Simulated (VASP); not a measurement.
Crystal: VS2.

```
V S
1.0
     3.46416    0.00000    0.00000
    -1.73208    3.00005    0.00000
     0.00000    0.00000    5.58840
V S
1 2
Cartesian
  0.0000 0.0000 0.0000
  0.0000 2.0000 1.4083
  1.7321 1.0000 4.1801
```

The cell was built by a generator and isn't the measured one.

```yaml
Program: VASP 6.6.1
Task: relaxation of cell and atoms
Functional: LDA
Potentials_or_basis: VASP PAW LDA potentials, release 64 (V_sv, S)
Cutoff: 600 eV
k_mesh: 7 × 7 × 4
Occupations: fermi-dirac, width 0.05 eV
Spin: collinear spin, ferromagnetic start
Starting_moments: "[2.0, 0.0, 0.0] μB"
```

At the start: pressure -15.1 GPa; volume 19.36 Å³/atom.

Question: How do energy, volume and symmetry change on relaxing?

Answer: Over 20 steps the energy falls by 254.0 meV/atom and the volume is 15.40 Å³/atom (-20.5 %); space group P-3m1 (No. 164, to 0.05 Å); moment 0.00 μB per cell.

Step by step:
```
step  energy change (eV)  largest force (eV/Å)  pressure (GPa)  volume (Å³)
   1              0.0000                1.0061          -15.06        58.08
   2             -0.2074                3.3296           20.18        44.05
   3             -0.5419                1.1134           -0.47        49.42
   4             -0.7292                0.5806            0.72        47.33
   5             -0.7570                0.2713            1.49        46.35
   6             -0.7572                0.2306            1.67        46.23
   7             -0.7536                0.2466           -2.66        47.37
   8             -0.7606                0.0279           -0.07        46.69
   9             -0.7606                0.0255           -0.17        46.70
  10             -0.7609                0.0285           -0.16        46.66
  11             -0.7614                0.0359           -0.21        46.55
  12             -0.7608                0.0507           -0.29        46.31
  13             -0.7615                0.0402           -0.24        46.49
  14             -0.7618                0.0374           -0.13        46.37
  15             -0.7619                0.0235            0.38        46.01
  16             -0.7620                0.0285            0.23        46.16
  17             -0.7619                0.0345            0.15        46.20
  18             -0.7620                0.0289            0.12        46.18
  19             -0.7620                0.0277            0.16        46.17
  20             -0.7620                0.0180           -0.09        46.20
```

Final structure:
```
V S
1.0
     3.10158    0.00000    0.00000
    -1.55079    2.68605    0.00000
     0.00000    0.00000    5.54521
V S
1 2
Direct
  0.00000 0.00000 0.00000
  0.33333 0.66667 0.26295
  0.66667 0.33333 0.73705
```

Caveat: the volume moved by over 15 % at a fixed basis, so the end points are rough.

Time and hardware: the LDA cell relaxation behind this (3 atoms in its input) needed 12 min on one MPI rank of Intel Xeon Platinum 8488C (Sapphire Rapids). The command was `mpirun -np 1 vasp_std > vasp.out`. The host was shared with other jobs, which can slow a run.
